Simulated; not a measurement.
**Na3P: from the listed structure to its properties**

One table from this session's results is given with a row withheld; the runs are named, their logs left out.

Method: DFT PBE, scalar-relativistic, plane waves, PAW.

## Starting point

Symmetry: Fm-3m, No. 225, cubic system. The conventional cell has a = 7.031 Å, b = 7.031 Å, c = 7.031 Å, α = 90.00°, β = 90.00°, γ = 90.00°. Around Na (site symmetry m-3m) lie 8 Na at 3.04 Å. Na (site symmetry -43m) is surrounded by 4 Na at 3.04 Å and 4 P at 3.04 Å. P (site symmetry m-3m) is surrounded by 8 Na at 3.04 Å.

As a file:

```cif
data_structure
_symmetry_space_group_name_H-M 'Fm-3m'
_symmetry_Int_Tables_number 225
_cell_length_a 7.0315
_cell_length_b 7.0315
_cell_length_c 7.0315
_cell_angle_alpha 90.000
_cell_angle_beta 90.000
_cell_angle_gamma 90.000
_cell_volume 347.65
loop_
_atom_site_label
_atom_site_type_symbol
_atom_site_symmetry_multiplicity
_atom_site_Wyckoff_symbol
_atom_site_fract_x
_atom_site_fract_y
_atom_site_fract_z
_atom_site_occupancy
Na1 Na 4 b 0.50000 0.00000 0.00000 1
Na2 Na 8 c 0.25000 0.75000 0.75000 1
P1 P 4 a 0.00000 0.00000 0.00000 1
```

The first run:

(A quick probe on a coarse mesh, which set the mesh and smearing, is not shown.)

input.yaml reads:

```yaml
crystal:
  lattice:
    - [0.0, 3.51574403, 3.51574403]
    - [3.51574403, 0.0, 3.51574403]
    - [3.51574403, 3.51574403, 0.0]
  atoms:
    - { symbol: Na, position: [0.5, 0.5, 0.5] }
    - { symbol: Na, position: [0.25, 0.25, 0.25] }
    - { symbol: Na, position: [0.75, 0.75, 0.75] }
    - { symbol: P, position: [0.0, 0.0, 0.0] }
basis:
  ecutwfc: 420
kpoints:
  mp_grid: { grid: [10, 10, 10] }
hamiltonian:
  xc: pbe
scf:
  occupations: { method: gaussian, width: 0.02 }
output:
  forces: true
  stress: true
  eigenvalues: true
relax:
  adjacent_minimum: "off"
  f_tol: 0.005
  max_steps: 80
  cell: { stress_tol: 0.05 }
```

On the command line:

```sh
$ dft run input.yaml --threads 1 --pin off --max-ram 2560MiB --backend cpu --events-out ev --progress --plain --runs-dir out
```

Steps of the session up to this table: Relaxing cell and atoms; Point at V/V0 = 0.97; The cell scaled to 1.03 of its volume; Point at V/V0 = 0.94; The cell scaled to 1.06 of its volume; The cell scaled to 0.91 of its volume; The cell scaled to 1.10 of its volume; The cell scaled to 0.88 of its volume.

One table of the session follows, with a row left open; its other results are not shown here.

It belongs to the step «Fit of the equation of state». 

```
volume (Å³/atom)  energy above the lowest point (meV/atom)  pressure (GPa)  gap on the mesh (eV)
          18.801                                      32.3            4.51                  1.13
          19.442                                      17.2            3.10                  0.97
          20.083                                       7.2            1.90                  0.82
          20.724                                       1.7            0.88                  0.69
          21.365                                       0.0            0.00                  0.56
          22.006                                       1.5           -0.74                  0.44
          22.647                                         ?               ?                     ?
          23.502                                      15.1           -2.09                  0.21
```

**Question.** Estimate the row for volume (Å³/atom) = 22.647.

Worked estimate for «energy above the lowest point (meV/atom)». A straight line through the neighbours (22.006, 1.5) and (23.502, 15.1) gives 1.5 + (15.1 − 1.5) × (22.647 − 22.006) / (23.502 − 22.006) = 7.3; a parabola fitted to 3 rows on both sides gives 5.6.

**Answer.** energy above the lowest point (meV/atom): 5.8; pressure (GPa): -1.38; gap on the mesh (eV): 0.34. In «energy above the lowest point (meV/atom)» the line misses by +1.5 and the parabola by -0.2.

Wall times with 4 atoms in the input, where recorded: PBE single point (8 runs), 1.2 to 6 s each; PBE cell relaxation, 20 s. They ran on one thread of Arm Neoverse V1. Each time covers all that its run computed. The hosts were shared, and the program was a development build.
